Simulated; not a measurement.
## ⁸¹Br NMR of the central transition in H₄BrN at a changed volume

Cell: a structure deposited in the COD, relaxed with PBE at fixed cell and then changed (volume scaled by 0.97).

Space group P4/nmm:1 (No. 129); a = 5.7671, c = 4.0942 Å.

```
site  Wyckoff  site symmetry       x       y       z
   H       8i            .m.  0.0000  0.1472  0.1440
  Br       2c            4mm  0.0000  0.5000  0.4251
   N       2a           -4m2  0.0000  0.0000  0.0000
```

One atom of each set is listed.

Computed with an electronic-structure code: DFT, PBE, plane waves and PAW, scalar-relativistic, 420 eV cutoff, Γ-centred 5×5×7 k-points, Fermi–Dirac smearing 0.02 eV.

⁸¹Br has I = 3/2 and Q = 257.9 mb (Pyykkö 2018); at 21.1 T its Larmor frequency is ν₀ = 243.5 MHz. Only the quadrupole interaction is simulated: positions count from each site's isotropic chemical shift, and shift anisotropy, dipolar and J coupling are left out.

Task: Simulate the second-order pattern (static powder, Gaussian broadening 10 kHz) of site Br (4 H at 2.34 Å; also 8 N at 3.37–3.72 Å).

Result: The calculation gives C_Q = -23.4 MHz and η = 0.00, so ν_Q = 11.7 MHz and the centre of gravity lies at -230 ppm (-56.1 kHz).

(offset (kHz), height): (-204.9, 0), (-194.3, 19), (-183.7, 100), (-173.1, 68), (-162.6, 49), (-152.0, 41), (-141.4, 36), (-130.8, 33), (-120.2, 31), (-109.7, 29), (-99.1, 28), (-88.5, 27), (-77.9, 26), (-67.3, 25), (-56.7, 25), (-46.2, 25), (-35.6, 24), (-25.0, 24), (-14.4, 24), (-3.8, 23), (6.7, 19), (17.3, 20), (27.9, 21), (38.5, 22), (49.1, 23), (59.7, 25), (70.2, 29), (80.8, 34), (91.4, 48), (102.0, 71), (112.6, 14), (123.2, 0)

An axis of threefold or higher order runs through Br, so V_zz lies along it and η is zero.

The atoms aren't relaxed in the changed cell (largest force 0.4 eV/Å).

The run behind this (12 atoms in its input) took 11 s on one thread of Intel Xeon Platinum 8488C (Sapphire Rapids). The command was `dft run input.yaml --threads 1 --pin off --max-ram 2560MiB --backend cpu --events-out ev --progress --plain --runs-dir out`. The host was shared with other jobs. The program was a development build.
